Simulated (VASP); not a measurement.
Input of a VASP 6.6.1 run:

File INCAR:

```
PREC = Accurate
ENCUT = 520
EDIFF = 1E-6
ISMEAR = 0
SIGMA = 0.1
LREAL = F
LASPH = T
NELM = 150
ALGO = Normal
ISIF = 2
LWAVE = F
LCHARG = F
ISPIN = 2
MAGMOM = 0.12 0 0
LORBIT = 11
LMAXMIX = 4
LDIPOL = T
IDIPOL = 3
DIPOL = 0.5 0.5 0.500
GGA = PE
IVDW = 12
NBANDS = 20
```

The input KPOINTS:

```
regular mesh
0
Gamma
  15 15 1
```

POSCAR

```
ReSe2
1.0
    3.1637243180      0.0000000000      0.0000000000
   -1.5818621590      2.7398656300      0.0000000000
    0.0000000000      0.0000000000     32.0000000000
Re Se
1 2
Direct
    0.0000000000      0.0000000000      0.5000000000
    0.3333333333      0.6666666667      0.5554115916
    0.6666666667      0.3333333333      0.4445884084
```

Potentials or basis: VASP PAW PBE potentials, release 64 (Re, Se).

Launch:

```console
$ cat potpaw_PBE.64/Re/POTCAR potpaw_PBE.64/Se/POTCAR > POTCAR
$ mpirun -np 1 vasp_std > vasp.out
```

**Question.** What does it give for the band gap on the k mesh?

**Answer.** None (metal or under the smearing width).

**Question.** Estimate the dispersion energy per atom.

**Answer.** -0.342 eV.

**Question.** What does it give for the largest force?

**Answer.** 0.119 eV/Å.

**Question.** What does it give for the net moment?

**Answer.** 0.00 μB per cell.

Forces in eV/Å, atoms in the order of the input:
```
Re   0.000  0.000  0.000
Se   0.000  0.000  0.119
Se   0.000  0.000 -0.119
```

The run has no spin-orbit coupling, so splittings on Re are missing.

Timing: the PBE+D3(BJ) single point behind this (3 atoms in its input) took 6.2 min of wall time on one MPI rank of Intel Xeon Platinum 8488C (Sapphire Rapids). The host was shared, so the time is rough.
